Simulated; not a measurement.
Energy, volume and coordination in In7S

These are results of DFT PBE, scalar-relativistic, plane waves, PAW, not measurements. Settings: cutoff 420 eV, Γ-centred meshes spaced at most about 0.3 Å⁻¹, and about 0.25 Å⁻¹ or finer for metals (2π included), Gaussian smearing. No spin polarisation.

All energies are static (0 K, no zero-point motion). Rows are sorted by volume; energies count from the lowest form computed. Coordination counts In atoms around S (those within 1.25 times the shortest such distance or 1.15 times the sum of covalent radii, 1.27 where that leaves under three; the shortest distance is added where it exceeds 1.18 times the sum of covalent radii). The table shows 5 of 6 forms computed.

```tsv
row	form	source	atoms	coordination	V (Å³/atom)	gap on mesh (eV)	ΔE (meV/atom)
1	P-6m2	invented	8	S 12 from 3.3 Å	26.5	0	?
2	Fm-3m	invented	8	S 12 from 3.4 Å	26.9	0	58
3	P4/nmm	invented	16	S 6	27.1	0	4
4	P-3m1	invented	16	S 3	28.2	0	0
5	P4/mmm	invented	8	S 4	29.0	0	81
```

The cell of row 1:

```
In S
1.0
     6.61995    0.00000    0.00000
    -3.30997    5.73304    0.00000
     0.00000    0.00000    5.59304
In S
7 1
Cartesian
  3.3100 0.0002 0.0000
  4.9648 2.8664 0.0000
  1.6551 2.8664 0.0000
  -1.6996 4.8033 2.7965
  1.6996 4.8033 2.7965
  0.0000 1.8595 2.7965
  3.3100 1.9110 2.7965
  0.0000 0.0000 0.0000
```

Q: How far above the lowest form does the open row lie?

A: 58 meV/atom, which puts it above row 3 and level, within the accuracy, with row 2. Counting In atoms around S, row 1 has S 12 from 3.3 Å and the lowest form (row 4) has S 3.

An observed structure of this formula, if there is one, may be missing.

For metals, differences of a few meV/atom aren't resolved. Cells relaxed within their symmetry can be saddle points. Some structure types and database cells were kept out of the candidates from the start, so a known form may be missing.

The two forms with twelve indium neighbours around sulfur lie level at 58 meV/atom, well above the nearly degenerate pair in rows 3 and 4. In row 1 sulfur occupies a site of a close-packed, hcp-like metal lattice, and its contacts from 3.3 Å are far longer than a normal In–S bond. Sulfur is small and electronegative, and gains most from a few short, polar bonds through its 3p states, which such a site cannot offer. The lower forms probably allow these bonds while keeping a metallic indium network.

Low coordination alone isn't enough, however: row 5, with four neighbours, is the highest in energy and the least dense, which suggests that its indium network is poorly bonded. The absence of a gap fits the composition, since sulfur can take up only a small share of the indium valence electrons and the rest stay in In 5s–5p bands. The ranking doesn't show whether any of these forms would survive against separation into indium metal and a sulfur-richer indium sulfide.
